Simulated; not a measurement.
# InAs: start and end of a relaxation

Recipe of this trial structure of InAs: sheets of the CuTe type stacked, one a cell (P-6m2, No. 187) (elements of the layers in order: InAs (CuTe type)). A sheet's type names the database crystal that the layer was cut from.

start.cif

```cif
data_structure
_symmetry_space_group_name_H-M 'P-6m2'
_symmetry_Int_Tables_number 187
_cell_length_a 4.3113
_cell_length_b 4.3113
_cell_length_c 3.7800
_cell_angle_alpha 90.000
_cell_angle_beta 90.000
_cell_angle_gamma 120.000
_cell_volume 60.85
loop_
_atom_site_label
_atom_site_type_symbol
_atom_site_symmetry_multiplicity
_atom_site_Wyckoff_symbol
_atom_site_fract_x
_atom_site_fract_y
_atom_site_fract_z
_atom_site_occupancy
In1 In 1 a 0.00000 0.00000 0.00000 1
As1 As 1 e 0.66667 0.33333 0.00000 1
```

All numbers below come from DFT PBE+D3(BJ), scalar-relativistic, plane waves, PAW. Cutoff 420 eV, Gaussian smearing, Γ-centred meshes. Cell and atoms relax on a converged mesh. In metals the finer mesh still leaves noise of several meV/atom or more. The steps can't lower the symmetry of their start. No spin polarisation.

end.cif

```cif
data_structure
_symmetry_space_group_name_H-M 'P-6m2'
_symmetry_Int_Tables_number 187
_cell_length_a 4.7312
_cell_length_b 4.7312
_cell_length_c 2.9109
_cell_angle_alpha 90.000
_cell_angle_beta 90.000
_cell_angle_gamma 120.000
_cell_volume 56.43
loop_
_atom_site_label
_atom_site_type_symbol
_atom_site_symmetry_multiplicity
_atom_site_Wyckoff_symbol
_atom_site_fract_x
_atom_site_fract_y
_atom_site_fract_z
_atom_site_occupancy
In1 In 1 a 0.00000 0.00000 0.00000 1
As1 As 1 e 0.66667 0.33333 0.00000 1
```

The symmetry stays P-6m2 (No. 187). The volume per atom shrinks by 7.3 %, from 30.4 to 28.2 Å³. The shortest distance goes from 2.49 Å (In–As) to 2.73 Å (In–As). The ratio c/a of the conventional cell changes by a factor of 0.70. The energy falls by about 0.22 eV/atom (the start's value is from the coarse mesh).

- Volume per atom: 28.21 Å³
- Density: 5.58 g/cm³
- Energy over the elements: +0.22 eV/atom
- Gap on the 15×15×18 mesh of the 2-atom cell: 0 eV (a metal)

Energies over the elements count from the elements' standard structures at the same level, with no fitted energy shifts. It can't be a ground state, since the elements alone are lower.

The last run used Gaussian smearing of 0.10 eV. A structure relaxed within its symmetry needn't be a true minimum. In all, the 3 runs took 8.4 min on 1 thread of Arm Neoverse V2 (shared host).
